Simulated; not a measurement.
All numbers below come from DFT PBE, scalar-relativistic, plane waves, PAW. Several structures of BaGa₂S₂ from a search were relaxed, and the powder pattern of one of them was computed from 10° to 70° in 2θ (λ = 1.5406 Å).

Cu Kα1 powder pattern (kinematic, no thermal factors).
2θ (°) (relative intensity): 13.96 (4), 20.55 (1), 24.93 (100), 35.10 (58), 36.00 (68), 38.78 (2), 42.77 (12), 44.29 (22), 47.90 (2), 51.15 (19), 57.10 (29), 58.34 (19), 61.34 (1), 62.37 (6), 64.13 (19), 64.71 (12)

Question: Which structure gives it?
A. Space group C2/m (No. 12), monoclinic, a = 8.753 Å, b = 7.610 Å, c = 4.602 Å, β = 112.1°. Ba has 4 S at 3.15 Å; around Ga lie 2 S at 2.44 Å and 2 Ga at 2.47–2.59 Å; around S lie 2 Ga at 2.44 Å and 2 Ba at 3.15 Å.
B. Space group P-3m1 (No. 164), trigonal, a = 4.986 Å, c = 6.338 Å. Ba is surrounded by 6 S at 3.38 Å and 6 Ga at 3.58 Å; Ga is surrounded by 1 S at 2.44 Å, 3 S at 2.90 Å, 3 Ga at 3.56 Å and 3 Ba at 3.58 Å; S has 1 Ga at 2.44 Å, 3 Ga at 2.90 Å and 3 Ba at 3.38 Å.
C. Space group Cm (No. 8), monoclinic, a = 8.999 Å, b = 7.450 Å, c = 4.674 Å, β = 119.0°. Ba has 6 S at 3.22–3.25 Å, 1 Ga at 3.51 Å and 7 Ga at 3.90–4.11 Å; Ga on its first site is surrounded by 2 S at 2.47 Å, 2 Ga at 2.52–2.53 Å, 2 S at 3.46 Å, 1 Ba at 3.51 Å and 3 Ba at 3.90–4.07 Å; around S lie 2 Ga at 2.43–2.47 Å and 3 Ba at 3.22–3.25 Å; 1 more site not described.
D. Space group P6_3/mmc (No. 194), hexagonal, a = 4.239 Å, c = 20.778 Å. Ba has 6 S at 3.13 Å; around Ga lie 3 S at 2.83 Å; around S lie 3 Ga at 2.83 Å and 3 Ba at 3.13 Å.

Answer: B. Its strongest line, at 2θ = 24.93°, has d = λ/(2 sin θ) = 3.568 Å and is the (1 0 1) reflection of the conventional P-3m1 cell with a = 4.986 Å, c = 6.338 Å. The others have their strongest lines at 29.8° (P6_3/mmc); 32.2° (C2/m); 33.1° (Cm). In energy it lies 222 meV/atom above the lowest of those shown.

These are computed cells and needn't be stable.

Run times: 4 of the runs behind this (PBE cell relaxation; inputs of 5 to 10 atoms) took 97 s to 15 min of wall time each, on one thread of Intel Xeon at 2.5 GHz (Skylake/Cascade Lake). Launch command: `dft run input.yaml --threads 1 --pin off --max-ram 2560MiB --backend cpu --events-out ev --progress --plain --runs-dir out`. The hosts were shared with other jobs. The program was a development build.
